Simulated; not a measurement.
Single point with PBE, no spin polarisation. Cutoff 420 eV, PAW datasets, 5×5×3 Γ-centred k mesh, gaussian filling (width 0.1608 eV).

Computed maps in the lattice plane spanned by b (left to right, 6.93 Å, 21 points from zero) and c (bottom to top, 9.77 Å, 26 points from zero), 79° apart, at height 0.293 along a. The fields are smooth PAW ones with compensation charges, not the true ones near nuclei.

Valence density. Digits on a logarithmic scale: 0 up to 0.03 e/Å³, each further digit a factor of 1.6, 9 from 1.3 e/Å³ up:
```
223334578876310000000
012224579986420000000
000113568886420000000
000001356765310000000
111000124443200000001
444210001221100000124
777531000012221000246
999853100134554321357
999974200257887643468
999975201368999864467
889864201368908976567
676653100258989986666
654321000146899876666
543210000024566654556
431000001223334333344
210000124555432111122
100000246787653100001
221001368888875200012
554211368865886411245
886531358864787422467
999742246888886423579
769863124678875323589
989863112355543112479
898753222222221001357
676543344432100000135
344433567764200000012
```

Q: The cell is CsAuCl4. Which atoms lie within 0.2 Å of this plane, and where (fractions of b and c)?

A: Cl at (0.04, 0.14), Cs at (0.50, 0.25), Cl at (0.63, 0.57). The whole cell:
```xyz
12
Lattice="0.0000 5.9106 0.0000 1.3476 -2.9553 6.1182 9.7742 0.0000 0.0000" Properties=species:S:1:pos:R:3 pbc="T T T"
Cl    1.4638    1.7395    0.2288
Cl    4.7710    1.7395    5.8894
Cl    9.6581    1.2158    5.8894
Cl    6.3509    1.2158    0.2288
Cs    8.0045    2.8152    3.0591
Cs    3.1174    0.1401    3.0591
Cl    9.5959   -0.1241    2.2699
Cl    6.4131   -0.1241    3.8484
Cl    1.5260    3.0794    3.8484
Cl    4.7088    3.0794    2.2699
Au    0.0000    0.0000    0.0000
Au    4.8871    2.9553    0.0000
```

Origin: a known structure type with other elements, at an estimated volume, so it need not be a known compound. Caveats: wide smearing.

Time and hardware: the run behind this (12 atoms in its input) took 1.8 min (wall time) on one thread (processor not recorded). The program was a development build.
